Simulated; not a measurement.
SnI4 — 127I nuclear quadrupole resonance

Cell: a computed structure from the Materials Project (it need not be an observed phase) whose atoms were relaxed with PBE, the cell held.

```cif
data_SnI4
_symmetry_space_group_name_H-M 'Pa-3'
_symmetry_Int_Tables_number 205
_cell_length_a 12.6159
_cell_length_b 12.6159
_cell_length_c 12.6159
_cell_angle_alpha 90.000
_cell_angle_beta 90.000
_cell_angle_gamma 90.000
loop_
_atom_site_label
_atom_site_type_symbol
_atom_site_symmetry_multiplicity
_atom_site_Wyckoff_symbol
_atom_site_fract_x
_atom_site_fract_y
_atom_site_fract_z
Sn Sn 8 c 0.1317 0.1317 0.1317
I9 I 8 c 0.2553 0.2553 0.2553
I17 I 24 d 0.0145 0.0020 0.2566
```

One atom of each set is listed.

Method: Kohn–Sham DFT, LDA, plane waves and PAW, scalar-relativistic, 420 eV cutoff, Γ-centred 3×3×3 k-points, Fermi–Dirac smearing 0.02 eV.

127I: I = 5/2, Q = -688.2 mb (year-2017 value). Static lattice, zero field.

**Question.** At which frequencies do the 127I NQR lines lie?

**Answer.** For I = 5/2 and η = 0 the lines are 3|C_Q|/20 and twice that; η pulls their ratio below 2.

```tsv
site	atoms	V_zz (10²¹ V/m²)	C_Q (MHz)	η	line frequencies (MHz)
I9	8	88.2	-1468	0.00	220.2, 440.3
I17	24	85.8	-1428	0.02	214.3, 428.5
```

An axis of threefold or higher order runs through I9, so V_zz lies along it and η is zero. At I17 V_zz points along its bond to Sn (within 1°).

The largest force is 0.3 eV/Å, so the atoms aren't at the calculated equilibrium and relaxing them would move these values. Without spin–orbit coupling the gradients at and beside I can be off by some per cent, at some sites by more.

A run of the calculation behind this (40 atoms in its input) took 67 s on 4 threads of Intel Xeon 6975P-C (Granite Rapids), with a peak memory of 7.8 GiB. Command: `dft run input.yaml --threads 4 --pin off --max-ram 10240MiB --backend cpu --events-out ev --progress --plain --runs-dir out`. The host was shared with other jobs. The program was a development build.
